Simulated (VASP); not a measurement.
Runs of VASP 6.6.1 on HfBeTe. It takes space group P-6m2 (No. 187, hexagonal). The conventional cell has a = 3.991 Å, b = 3.991 Å, c = 4.186 Å, α = 90.00°, β = 90.00°, γ = 120.00°. Hf (site symmetry -6m2) has 6 Be at 3.11 Å and 6 Te at 3.11 Å as nearest neighbours. Be (site symmetry -6m2) has 3 Te at 2.30 Å as nearest neighbours. Te (site symmetry -6m2) is surrounded by 3 Be at 2.30 Å. The cell was built by a generator and needn't be a form met in nature.

| task | level | potentials or basis | spin | cell | k mesh | cutoff (eV) | smearing | other keys | gap on the mesh (eV) | pressure (GPa) | relaxed volume (Å³/atom) |
| --- | --- | --- | --- | --- | --- | --- | --- | --- | --- | --- | --- |
| density of states | rSCAN+D4 | VASP PAW PBE potentials, release 54 (Hf_pv, Be, Te) | non-collinear, zero start | volume scaled by 0.8 | 6 × 6 × 5 | 520 | tetrahedron | EDIFF = 1e-05; NBANDS = 42 | none | 26.0 | - |
| relaxation of cell and atoms | optPBE-vdW | VASP PAW PBE potentials, release 64 (Hf_sv_GW, Be_sv_GW, Te_GW) | off | relaxed | 8 × 8 × 7 | 680 | methfessel-paxton 0.1 eV | - | none | 0.0 | 18.94 |
| single point | PBE | VASP PAW PBE potentials, release 64 (Hf_pv, Be, Te) | off | as given | 8 × 8 × 7 | 520 | fermi-dirac 0.05 eV | - | none | -0.8 | - |
| relaxation of cell and atoms | PBE | VASP PAW PBE potentials, release 64 (Hf_pv, Be, Te) | off | relaxed | 8 × 8 × 7 | 600 | methfessel-paxton 0.1 eV | - | none | 0.0 | (a) |

Fill in the values left out.

(a) 18.80.

Caveats: the PAW data sets were made with another functional, which shifts forces and pressure a little (some runs); pairwise dispersion overbinds metals, which lowers pressure and volume (some runs); tetrahedron occupations give inexact forces and stress in metals (some runs).

A k mesh can miss the band edges, and the runs leave out spin-orbit coupling on Hf, Te.

A gap of «none» marks a metal or a gap under the smearing width.

The runs don't all hold the same shells in valence.

Run times: 4 timed runs behind this (inputs of 3 atoms) took 15 s to 11 min of wall time each, on one MPI rank of Intel Xeon 6975P-C (Granite Rapids). Among them: PBE single point, 15 s; PBE cell relaxation, 78 s; optPBE-vdW cell relaxation, 11 min. Launch command of the longest: `mpirun -np 1 vasp_std > vasp.out`. Each time covers all that its run computed. The hosts were shared with other jobs.
